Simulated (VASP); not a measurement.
# NaF in VASP: work function with PBE

Aim: the work function of NaF with PBE.

Everything below comes from runs of VASP 6.6.1. Logs are shortened: lines on timing, memory, paths and dates and some standing lists are left out, and cuts for length are marked.

## 1. The structure

The cell holds a slab with vacuum, 4 atoms: a = 3.319 Å, b = 3.319 Å, c = 16.347 Å, α = 90.00°, β = 90.00°, γ = 90.00°.

The cell was built by a generator and needn't be a form met in nature.

## 2. Work function, PBE

The input, INCAR:

```
ALGO = Fast
DIPOL = 0.5 0.5 0.500
EDIFF = 1E-7
ENCUT = 520
GGA = PE
IDIPOL = 3
ISIF = 2
ISMEAR = 0
KPAR = 2
LASPH = True
LCHARG = True
LDIPOL = True
LREAL = False
LVACPOTAV = True
LVHAR = True
LWAVE = False
NELM = 80
PREC = Accurate
SIGMA = 0.03
```

The input, KPOINTS:

```
k-points
0
Gamma
  8 8 1
```

The input, POSCAR:

```
NaF                                     
1.0
    3.3190602400      0.0000000000      0.0000000000
    0.0000000000      3.3190602400      0.0000000000
    0.0000000000      0.0000000000     16.3469300000
  Na              F             
     2     2
Direct
     0.0000000000000000    0.0000000000000000    0.4291936312809057
     0.5000000000000000    0.5000000000000000    0.5708063687190944
     0.5000000000000000    0.5000000000000000    0.4273744564090845
     0.0000000000000000    0.0000000000000000    0.5726255435909154
```

Potentials or basis: VASP PAW PBE potentials, release 64 (Na_pv, F).

Started as:

```console
> cat potpaw_PBE.64/Na_pv/POTCAR potpaw_PBE.64/F/POTCAR > POTCAR
> mpirun -np 2 vasp_std > vasp.out
```

OUTCAR:

```text
EDIFF = 1E-7
   ENCUT = 520
   GGA = PE
   ISIF = 2
   ISMEAR = 0
   LASPH = True
   LREAL = False
   NELM = 80
   PREC = Accurate

 ion  position               nearest neighbor table
   1  0.000  0.000  0.429-   4 2.34   3 2.35   3 2.35   3 2.35   3 2.35
   2  0.500  0.500  0.571-   3 2.34   4 2.35   4 2.35   4 2.35   4 2.35
   3  0.500  0.500  0.427-   2 2.34   1 2.35   1 2.35   1 2.35   1 2.35
   4  0.000  0.000  0.573-   1 2.34   2 2.35   2 2.35   2 2.35   2 2.35

  LATTYP: Found a simple tetragonal cell.
 ALAT       =     3.3190602400
 C/A-ratio  =     4.9251682157

  Lattice vectors:

 A1 = (   3.3190602400,   0.0000000000,   0.0000000000)
 A2 = (   0.0000000000,   3.3190602400,   0.0000000000)
 A3 = (   0.0000000000,   0.0000000000,  16.3469300000)

Analysis of symmetry for initial positions (statically):
=====================================================================
 Subroutine PRICEL returns:
 Original cell was already a primitive cell.

 Routine SETGRP: Setting up the symmetry group for a
 simple tetragonal supercell.

 Subroutine GETGRP returns: Found 16 space group operations
 (whereof  8 operations were pure point group operations)
 out of a pool of 16 trial point group operations.

The static configuration has the point symmetry C_4v.
 The point group associated with its full space group is D_4h.

Analysis of symmetry for dynamics (positions and initial velocities):
=====================================================================
 Subroutine PRICEL returns:
 Original cell was already a primitive cell.

 Routine SETGRP: Setting up the symmetry group for a
 simple tetragonal supercell.

 Subroutine GETGRP returns: Found 16 space group operations
 (whereof  8 operations were pure point group operations)
 out of a pool of 16 trial point group operations.

The dynamic configuration has the point symmetry C_4v.
 The point group associated with its full space group is D_4h.

 Subroutine INISYM returns: Found 16 space group operations
 (whereof  8 operations are pure point group operations),
 and found     1 'primitive' translations

----------------------------------------------------------------------------------------

                                     Primitive cell

  volume of cell :     180.0804

  direct lattice vectors                    reciprocal lattice vectors
[... 86 lines left out ...]
   NFREE  =      0    steps in history (QN), initial steepest desc. (CG)
   ISIF   =      2    stress and relaxation
   ISYM   =      2    0-nonsym 1-usesym 2-fastsym
   POTIM  = 0.5000    time-step for ionic-motion
   TEBEG  =    0.0;   TEEND  =   0.0 temperature during run
   PSTRESS=    0.0 pullay stress
   NELECT =      28.0000    total number of electrons
   NUPDOWN=      -1.0000    fix difference up-down
   EMIN   =  10.00;   EMAX   =-10.00  energy-range for DOS
   EFERMI =   0.00;   METHOD = LEGACY
   ISMEAR =     0;   SIGMA  =   0.03  broadening in eV -4-tet -1-fermi 0-gaus
   EFERMI_NEDOS =   21; number of points for ismear=-14 and -15
   IALGO  =     68    algorithm
   IMIX   =      4    mixing-type and parameters
     AMIX     =   0.40;   BMIX     =  1.00
     AMIX_MAG =   1.60;   BMIX_MAG =  1.00
  volume/ion in A,a.u.               =      45.02       303.81
  Fermi-wavevector in a.u.,A,eV,Ry     =   0.880316  1.663556 10.543924  0.774957
  Thomas-Fermi vector in A             =   2.000660
   LORBIT       =      0    0 simple, 1 ext, 2 COOP (PROOUT), +10 PAW based schemes
   GGA     = PE    functional components
   LHFCALC =     F    Hartree Fock is set to
   AEXX    =    0.0000 exact exchange contribution
   IVDW    =     0    specifies the selected vdW correction
   LEPSILON=     F    determine dielectric tensor
   LRPA    =     F    only Hartree local field effects (RPA)
 non-spin polarized calculation
 RMM-DIIS sequential band-by-band and
 Gauss-broadening in eV      SIGMA  =   0.03
  energy-cutoff  :      520.00
  volume of cell :      180.08
 maximum number of plane-waves:      4876
 NGX is ok and might be reduce to    28
   NGX = 13   NGY = 13   NGZ = 61

 number of electron      28.0000010 magnetization

 dipolmoment           0.000000      0.000000     -0.000000 electrons x Angstroem

 Free energy of the ion-electron system (eV)
  ---------------------------------------------------
  ext. energy  EPLUGINS =         0.00000000
  ---------------------------------------------------
  free energy    TOTEN  =       -16.76882302 eV

  energy without entropy =      -16.76882302  energy(sigma->0) =      -16.76882302

 E-fermi :  -5.3126     XC(G=0):  -3.2078

 val. band max:       -5.4434351978   @ k =   0.0000   0.0000   0.0000
 cond. band min:       0.0401440510   @ k =   0.0000   0.0000   0.0000
 fundamental gap:      5.4835792488
 Fermi energy:        -5.3125766892

 k-point     1 :       0.0000    0.0000    0.0000
  band No.  band energies     occupation
      1     -25.0829      2.00000
      2     -25.0252      2.00000
      3     -24.9047      2.00000
      4     -24.9047      2.00000
      5     -24.8804      2.00000
      6     -24.8804      2.00000
[... 292 lines left out ...]
      5     -24.9319      2.00000
      6     -24.9319      2.00000
[... 10 lines left out ...]
     17       7.3489      0.00000
     18       7.3509      0.00000

------------------------ aborting loop because EDIFF is reached ----------------------------------------

  FORCE on cell =-STRESS in cart. coord.  units (eV):
  Direction    XX          YY          ZZ          XY          YZ          ZX
  --------------------------------------------------------------------------------------
  -------------------------------------------------------------------------------------
  Total       -1.1222167     -1.1222167     -0.0956133      0.0000000      0.0000000      0.0000000
  in kB       -9.9843743     -9.9843743     -0.8506725      0.0000000      0.0000000      0.0000000
  external PRESSURE =      -6.9398071 kB  Pullay stress =       0.0000000 kB

 VOLUME and BASIS-vectors are now :
 -----------------------------------------------------------------------------
  energy-cutoff  :      520.00
  volume of cell :      180.08
      direct lattice vectors                 reciprocal lattice vectors
     3.319060240  0.000000000  0.000000000     0.301290103  0.000000000  0.000000000
     0.000000000  3.319060240  0.000000000     0.000000000  0.301290103  0.000000000
     0.000000000  0.000000000 16.346930000     0.000000000  0.000000000  0.061173566

 POSITION                                       TOTAL-FORCE (eV/Angst)
 -----------------------------------------------------------------------------------
      0.00000      0.00000      7.01600         0.000000      0.000000      0.002961
      1.65953      1.65953      9.33093         0.000000     -0.000000     -0.002961
      1.65953      1.65953      6.98626         0.000000      0.000000      0.002393
      0.00000      0.00000      9.36067         0.000000     -0.000000     -0.002393
 -----------------------------------------------------------------------------------
    total drift:                                0.000000      0.000000      0.000000

  FREE ENERGIE OF THE ION-ELECTRON SYSTEM (eV)
  ---------------------------------------------------
  free  energy   TOTEN  =       -16.7688230237 eV

  energy  without entropy=      -16.7688230237  energy(sigma->0) =      -16.76882302

 vacuum level on the upper side and lower side of the slab         1.327         1.327
```

Run time: 62 s. Hardware: 2 MPI ranks of Intel Xeon Platinum 8488C (Sapphire Rapids), shared host; peak memory 0.29 GiB.

Results:

* Free energy: -16.7688 eV
* Band gap on the k mesh: 5.48 eV, direct
* Ionisation potential of the upper face: 6.77 eV

Forces in eV/Å, atoms in the order of the input:
```
Na   0.000  0.000  0.003
Na   0.000  0.000 -0.003
F    0.000  0.000  0.002
F    0.000  0.000 -0.002
```

Levels at points of the mesh, in eV from the valence-band top:
| k point | band 10 | band 11 | band 12 | band 13 | band 14 | band 15 | band 16 | band 17 | band 18 |
| --- | --- | --- | --- | --- | --- | --- | --- | --- | --- |
| (0.00, 0.00, 0.00) | -0.22 | -0.19 | -0.19 | 0.00 | 0.00 | 5.48 | 6.07 | 6.99 | 8.44 |
| (0.50, 0.00, 0.00) | -1.15 | -0.24 | -0.24 | -0.13 | -0.13 | 9.02 | 9.02 | 9.43 | 9.47 |
| (0.50, 0.50, 0.00) | -0.93 | -0.52 | -0.52 | -0.20 | -0.20 | 11.69 | 11.70 | 12.79 | 12.79 |
